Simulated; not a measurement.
# SrZrO3: levels at named points, part 3 of 3

Aim: the gap, band edges and levels at named points of SrZrO3.

unnamed code; DFT PBEsol, scalar-relativistic, plane waves, PAW. The steps go on from the part before. Steps at another level of theory say so in their titles or inputs.

### 4 Band edges over the whole zone

The input, input.yaml:

```yaml
crystal:
  lattice:
    - [4.1298404194, 0.0, 0.0]
    - [0.0, 4.1298404194, 0.0]
    - [0.0, 0.0, 4.1298404194]
  atoms:
    - { symbol: Sr, position: [0.5, 0.5, 0.5] }
    - { symbol: Zr, position: [0.0, 0.0, 0.0] }
    - { symbol: O, position: [0.5, 0.0, 0.0] }
    - { symbol: O, position: [0.0, 0.5, 0.0] }
    - { symbol: O, position: [0.0, 0.0, 0.5] }
basis:
  ecutwfc: 420
kpoints:
  mp_grid: { grid: [6, 6, 6] }
  band_path: { path: [VBM, CBM], npoints: 2 }
hamiltonian:
  xc: pbesol
scf:
  occupations: { method: gaussian, width: 0.02 }
output:
  forces: true
  stress: true
  eigenvalues: true
```

Command:

```bash
dft run input.yaml --threads 2 --pin off --max-ram 5120MiB --backend cpu --events-out ev --progress --plain --runs-dir out
```

Output, shortened:

```text
Warning: RAYON_NUM_THREADS=2 ignored (pool sized by the plan → 2); use --threads N
[...]
Pseudopotentials: kind: paw
Pseudopotential: Sr, paw, valence charge 10, recommended cutoff 420 eV (normal), Sr.paw
Pseudopotential: Zr, paw, valence charge 12, recommended cutoff 420 eV (normal), Zr.paw
Pseudopotential: O, paw, valence charge 6, recommended cutoff 420 eV (normal), O.paw
Functional definition: PBEsol
[...]
Crystal: 5 atoms, lattice volume = 70.437 Å³
[...]
  atom   2  Zr     0.00000000    -0.00000000     0.00000000
  atom   3  O      0.00000000    -0.00000000     0.00000000
  atom   4  O      0.00000000    -0.00000000    -0.00000000
  atom   5  O      0.00000000     0.00000000     0.00000000
[...]
--- Stress (GPa, compression-positive) ---
        0.008311      -0.000000       0.000000
        0.000000       0.008311       0.000000
        0.000000       0.000000       0.008311
  P = ⅓ Tr σ = 0.0083 GPa (0.083 kbar)
--- Band table (eV; the first three rows and the last of 20) ---
[... band rows left out ...]
[...]
```

It took 7.6 s on 2 threads of Intel Xeon at 2.10GHz (Emerald Rapids), shared host; peak memory 0.38 GiB.

### 5 The run at PBEsol on the hybrid's mesh

Edit input.yaml of step 4 so:

```diff
@@ -14,4 +14,6 @@
 kpoints:
-  mp_grid: { grid: [6, 6, 6] }
-  band_path: { path: [VBM, CBM], npoints: 2 }
+  mp_grid: { grid: [4, 4, 4] }
+  band_path:
+    path: [[0.0, 0.0, 0.0], [0.0, 0.5, 0.0], [0.5, 0.5, 0.0], [0.5, 0.5, 0.5]]
+    npoints: 1
 hamiltonian:
@@ -20,2 +22,3 @@
   occupations: { method: gaussian, width: 0.02 }
+  n_extra_bands: 5
 output:
```

Command:

```bash
dft run input.yaml --threads 2 --pin off --max-ram 5120MiB --backend cpu --events-out ev --progress --plain --runs-dir out
```

Output, shortened:

```text
Warning: RAYON_NUM_THREADS=2 ignored (pool sized by the plan → 2); use --threads N
scf.n_extra_bands = 5 over 20 filled bands (N_el = 40.0): the run solves 25 bands
[...]
[... 4 set-up lines as earlier in the session ...]
[...]
  atom   2  Zr    -0.00000000    -0.00000000     0.00000000
  atom   3  O      0.00000000    -0.00000000     0.00000000
  atom   4  O      0.00000000     0.00000000     0.00000000
  atom   5  O      0.00000000     0.00000000     0.00000000
[...]
--- Stress (GPa, compression-positive) ---
        0.040017      -0.000000      -0.000000
       -0.000000       0.040017       0.000000
       -0.000000       0.000000       0.040017
  P = ⅓ Tr σ = 0.0400 GPa (0.400 kbar)
--- Band table (eV; the first three rows and the last of 10) ---
[... band rows left out ...]
[...]
```

It took 3.1 s on 2 threads of Intel Xeon at 2.10GHz (Emerald Rapids), shared host; peak memory 0.35 GiB.

Levels at named points, in eV from the top of the last band filled by count:

```
point  band 18  band 19  band 20  band 21  band 22  band 23
    Γ    -0.27    -0.27    -0.27     3.30     3.30     3.30
    X    -1.69    -0.41    -0.41     3.75     5.93     5.93
    M    -1.45    -0.70    -0.07     5.93     5.93     6.64
    R     0.00     0.00     0.00     6.11     6.11     6.11
```

### 6 The run at HSE06

Edit input.yaml of step 5 so:

```diff
@@ -19,9 +19,7 @@
 hamiltonian:
-  xc: pbesol
+  xc: hse06
 scf:
-  occupations: { method: gaussian, width: 0.02 }
+  occupations: { method: fixed }
   n_extra_bands: 5
 output:
-  forces: true
-  stress: true
   eigenvalues: true
```

Command:

```bash
dft run input.yaml --threads 2 --pin off --max-ram 5120MiB --backend cpu --events-out ev --progress --plain --runs-dir out
```

Output:

```text
Warning: RAYON_NUM_THREADS=2 ignored (pool sized by the plan → 2); use --threads N
scf.n_extra_bands = 5 over 20 filled bands (N_el = 40.0): the run solves 25 bands
[... 5 set-up lines as earlier in the session ...]
Functional definition: HSE06
  parameter a = 0.25
  parameter omega = 0.11/bohr
  exchange = pbe_x - a*pbe_x_sr(omega) + a*exact_x_sr(omega)
  correlation = pbe_c
davidson cushion auto → on  (no smearing: the cushion is to keep the highest requested band from converging to the state above it; pin scf.eigensolver.cushion to override)
Crystal: 5 atoms, lattice volume = 70.437 Å³
Basis set: ecut = 420 eV, 1357 PW (Γ)
Bands: 25, of which v1, the nominal top of the filled ones, is band 20 counted from 1 (19 counted from 0)
[... 2 set-up lines as earlier in the session ...]
k-points: 10 of 64
[... 9 set-up lines as earlier in the session ...]
PAW one-centre angular grid: O, 110 points (default); XC on 96 Gauss nodes
[... 2 set-up lines as earlier in the session ...]
Functional: x = pbe(κ = 0.804, μ = 0.2195149727645171), c = pbe(β = 0.06672455060314922), warm-up for x = pbe(κ = 0.804, μ = 0.2195149727645171) + 0.25 (exact − pbe) at short range (hse, ω = 0.20786987370883472 Å⁻¹), c = pbe(β = 0.06672455060314922); HSE06 as pw.x's `hse` composes it (authors' and Libxc's form: `xc: wpbeh`)
SCF iter   1: F=—  HF=-9439.116893 eV  |F-HF|=—  |Δ(HF+E_count)|=         —  Δρ=1.22e-3  dr2=5.52e-4  ethr=1.77e-3  ⟨swp⟩=2.0  Hψ=1767  notcnv=0
preconditioner: auto → none  [insulator: Δε(μ)=3.381 eV  Ē_g=16.365 eV  n_scr=18 (ndim 8)  ℏωp=26.5 eV  f_vac=0.002]
SCF iter   2: F=-9439.117379 eV  HF=-9439.117283 eV  |F-HF|=9.58e-5  |Δ(HF+E_count)|=   3.90e-4  Δρ=5.29e-4  dr2=8.18e-5  ethr=1.38e-6  ⟨swp⟩=5.6  Hψ=895  notcnv=0  defer=3
SCF 1 stopped early in 2 iterations: F = -9439.117379 eV  dr2 = 8.18e-5
[... 2 set-up lines as earlier in the session ...]
Functional: x = pbe(κ = 0.804, μ = 0.2195149727645171) + 0.25 (exact − pbe) at short range (hse, ω = 0.20786987370883472 Å⁻¹), c = pbe(β = 0.06672455060314922); HSE06 as pw.x's `hse` composes it (authors' and Libxc's form: `xc: wpbeh`)
Exchange kernel: α = 0.2500, screened, ω = 0.2079 Å⁻¹, Wigner–Seitz truncation, v(0) = 1037.4584 eV·Å³, q-mesh 4×4×4, nearest image of the exchange supercell L = 16.52 Å, pair-density grid 20×20×20, without the augmentation charges, whose exchange is taken in its separable form by FFT convolution over the k-point mesh (sized by the pseudopotential files, 30×30×30 at the most), smooth part of the exact exchange by density-matrix convolution
Frozen-core exchange: fock
SCF iter   1: F=—  HF=-9443.709036 eV  |F-HF|=—  |Δ(HF+E_count)|=         —  Δρ=1.05e-2  dr2=1.23e-1  ethr=2.04e-6  ⟨swp⟩=7.6  Hψ=1334  notcnv=0
preconditioner: auto → none  [insulator: Δε(μ)=5.183 eV  Ē_g=18.809 eV  n_scr=18 (ndim 8)  ℏωp=26.5 eV  f_vac=0.002]
SCF iter   2: F=—  HF=-9443.675517 eV  |F-HF|=—  |Δ(HF+E_count)|=   3.35e-2  Δρ=8.33e-3  dr2=2.49e-2  ethr=2.04e-6  ⟨swp⟩=5.2  Hψ=1144  notcnv=0  defer=1
SCF iter   3: F=—  HF=-9443.686045 eV  |F-HF|=—  |Δ(HF+E_count)|=   1.05e-2  Δρ=3.04e-3  dr2=4.39e-3  ethr=2.04e-6  ⟨swp⟩=4.7  Hψ=916  notcnv=0
SCF iter   4: F=—  HF=-9443.684554 eV  |F-HF|=—  |Δ(HF+E_count)|=   1.49e-3  Δρ=1.27e-3  dr2=8.29e-4  ethr=2.04e-6  ⟨swp⟩=3.8  Hψ=754  notcnv=0
iter 5 solved again at ethr=1.45e-8 eV; its pass at ethr=1.53e-6 eV (dr2=5.79e-6 eV) is discarded
SCF iter   5: F=—  HF=-9443.684346 eV  |F-HF|=—  |Δ(HF+E_count)|=   2.07e-4  Δρ=1.65e-4  dr2=2.32e-4  ethr=1.45e-8  ⟨swp⟩=4.1  Hψ=1336  notcnv=0
eigensolver tolerance schedule calibrated: the retry pair's looser diagonalisation under-reported the residual by θ = 0.35 (0.17/decade); ethr = c·dr2/N_el runs at the constant in force after the calibration composes with the one it found (an armed cap, an earlier calibration), c = 3.4e-2
SCF iter   6: F=—  HF=-9443.686275 eV  |F-HF|=—  |Δ(HF+E_count)|=   1.93e-3  Δρ=1.15e-3  dr2=8.46e-4  ethr=7.46e-9  ⟨swp⟩=5.9  Hψ=1177  notcnv=0
SCF iter   7: F=-9443.686023 eV  HF=-9443.686023 eV  |F-HF|=6.84e-8  |Δ(HF+E_count)|=   2.51e-4  Δρ=2.41e-5  dr2=5.57e-6  ethr=7.46e-9  ⟨swp⟩=5.0  Hψ=1088  notcnv=0
SCF 2 stopped early in 7 iterations: F = -9443.686023 eV  dr2 = 5.57e-6
hybrid outer 1: dexx = +2.072e-2 eV, tail = 2.87e-5 eV
Exchange kernel: α = 0.2500, screened, ω = 0.2079 Å⁻¹, Wigner–Seitz truncation, v(0) = 1037.4584 eV·Å³, q-mesh 4×4×4, nearest image of the exchange supercell L = 16.52 Å, pair-density grid 20×20×20, without the augmentation charges, whose exchange is taken in its separable form by FFT convolution over the k-point mesh (sized by the pseudopotential files, 30×30×30 at the most), smooth part of the exact exchange by density-matrix convolution
Frozen-core exchange: fock
SCF iter   1: F=—  HF=-9443.685893 eV  |F-HF|=—  |Δ(HF+E_count)|=         —  Δρ=1.21e-4  dr2=9.22e-6  ethr=3.59e-7  ⟨swp⟩=3.4  Hψ=609  notcnv=0
preconditioner: auto → none  [insulator: Δε(μ)=4.897 eV  Ē_g=15.629 eV  n_scr=18 (ndim 8)  ℏωp=24.2 eV  f_vac=0.003]
iter 2 solved again at ethr=2.64e-10 eV; its pass at ethr=2.24e-8 eV (dr2=1.06e-7 eV) is discarded
SCF iter   2: F=—  HF=-9443.685890 eV  |F-HF|=—  |Δ(HF+E_count)|=   2.64e-6  Δρ=1.95e-5  dr2=1.71e-7  ethr=2.64e-10  ⟨swp⟩=4.0  Hψ=1392  notcnv=0
eigensolver tolerance schedule: the retry pair's looser diagonalisation over-reported the residual by 0.11 of it (diagonalisation noise at 0.11 of the residual, at the tolerance the schedule requests for it); recorded, not acted on — ethr = c·dr2/N_el stays at c = 1.0e-1
SCF iter   3: F=-9443.685891 eV  HF=-9443.685891 eV  |F-HF|=7.32e-8  |Δ(HF+E_count)|=   6.18e-7  Δρ=1.18e-5  dr2=8.75e-8  ethr=2.38e-10  ⟨swp⟩=4.8  Hψ=801  notcnv=0  defer=2
SCF 3 converged in 3 iterations: F = -9443.685891 eV  dr2 = 8.75e-8
hybrid outer 2: dexx = +8.082e-7 eV, tail = 1.89e-7 eV, Δε = 1.41e-3 eV (about 1.25e-4 eV left of the loop's levels)
NSCF: frozen V_eff on 4 k-points
hybrid SCF converged: 2 outer / 10 inner (+2 warm-up), last move |dexx| = 8.08e-7 eV, tail = 1.89e-7 eV
Stability not checked: this state was not tested for a lower state beside it, because the functional holds exact exchange (a hybrid, or Hartree-Fock), whose exchange loop this test does not read (fock_operator; see scf.lower_state_search)
Free energy (F): -9443.685891 eV
Frozen-core exchange: fock
Harris-Foulkes:  -9443.685891 eV  (|F-HF|=7.32e-8)
Internal energy: -9443.685891 eV  (E = F + TS)
E sigma→0 (E₀):  -9443.685891 eV
Fermi energy:    8.177134 eV
--- Per-component energies (eV) ---
  E_band       = -241.241321
  E_kinetic    = 1113.082999
  E_local      = -2274.662755  (includes V_loc(G=0)·N_el)
  E_nonlocal   = 415.278825
  E_hartree    = 724.280620
  E_xc         = -449.216419
  E_vxc        = -510.389911  (∫ρ·V_xc dr)
  E_exx        = -113.834352  (= α·E_x^exact, valence–valence)
  E_paw        = -6123.884725  (= ΣΔE_a)
  E_vpaw       = -205.444121  (= ΣTr[D̂ρ^β])
  E_aug_tail   = 0.007421  (compensation charges beyond the density's cutoff)
  E_ewald      = -2733.891411
  E_core_change = -0.846094  (= ΣΔE_core)
  E_smearing   = -0.000000  (= −TS)
  E_closure    = -0.000000  (closes the sum)
  Σ components = -9443.685891   (vs F -9443.685891, Δ=1.82e-12)
--- Band table (eV; the first three rows and the last of 10) ---
  k-point 0: bands = ["-41.4311", "-27.1232", "-18.2913", "-18.2913", "-18.2913", "-10.0701", "-9.6554", "-9.6554", "-7.8197", "-7.8197", "-7.8197", "6.1779", "6.1779", "6.1779", "7.0675", "7.0675", "7.0675", "7.7899", "7.7899", "7.7899", "13.0719", "13.0719", "13.0719", "14.3623", "14.7480"]
  k-point 1: bands = ["-41.4287", "-27.1188", "-18.4838", "-18.2848", "-18.2848", "-10.1371", "-9.6429", "-9.1077", "-7.8095", "-7.8095", "-7.6226", "5.2840", "6.0702", "6.0702", "6.4468", "6.5856", "6.5856", "6.7291", "7.6808", "7.6808", "13.2860", "14.3556", "14.3556", "15.3846", "15.5731"]
  k-point 2: bands = ["-41.4263", "-27.1144", "-18.6610", "-18.2784", "-18.2784", "-10.2761", "-9.6303", "-8.4047", "-7.7992", "-7.7992", "-7.4492", "3.9557", "5.8561", "5.9874", "5.9874", "6.1442", "6.1442", "6.4299", "7.6254", "7.6254", "13.5471", "15.8611", "15.8611", "16.2797", "16.4534"]
  k-point 9: bands = ["-41.4168", "-27.0948", "-18.6403", "-18.6403", "-18.6403", "-8.3846", "-8.3846", "-8.3846", "-7.9822", "-7.9822", "-7.9822", "3.8645", "3.8645", "4.2584", "4.4526", "4.4526", "4.4526", "8.1771", "8.1771", "8.1771", "15.9916", "15.9916", "15.9916", "17.4387", "17.4387"]
```

Wall time 72 s (2 threads of Intel Xeon at 2.10GHz (Emerald Rapids), shared host); peak memory 1.2 GiB.

Levels at named points, in eV from the top of the last band filled by count:

```
point  band 18  band 19  band 20  band 21  band 22  band 23
    Γ    -0.39    -0.39    -0.39     4.89     4.89     4.89
    X    -1.75    -0.55    -0.55     5.37     7.68     7.68
    M    -1.54    -0.91    -0.07     7.67     7.67     8.39
    R     0.00     0.00     0.00     7.81     7.81     7.81
```

### 7 The ladder

```
                      level  k mesh  gap (eV)  least direct gap (eV)  top at  bottom at  CPU time (s)
PBEsol on the hybrid's mesh   4×4×4      3.30                   3.57       R          Γ           4.2
                      HSE06   4×4×4      4.89                   5.28       R          Γ           110
```

Gaps are by band count over the mesh and the named points; a gap of 0 means that the bands overlap or touch.

### 8 Outcome

The summary covers parts 1 to 3. Changes of volume or cell count from the first structure of part 1.

```
                                                               quantity                                                                      value
                                                           relaxed cell  a = 4.130 Å, b = 4.130 Å, c = 4.130 Å, α = 90.00°, β = 90.00°, γ = 90.00°
                                                   space group (0.01 Å)                                                            Pm-3m (No. 221)
                                                                 volume                                                              14.09 Å³/atom
formation energy (elements from runs with the same settings, not shown)                                                              -3.32 eV/atom
                                                             gap, HSE06                                                          4.89 eV, indirect
```

In words: The relaxed volume is 3.0 % larger than at the start. At HSE06 the gap is 4.89 eV, from R to Γ.
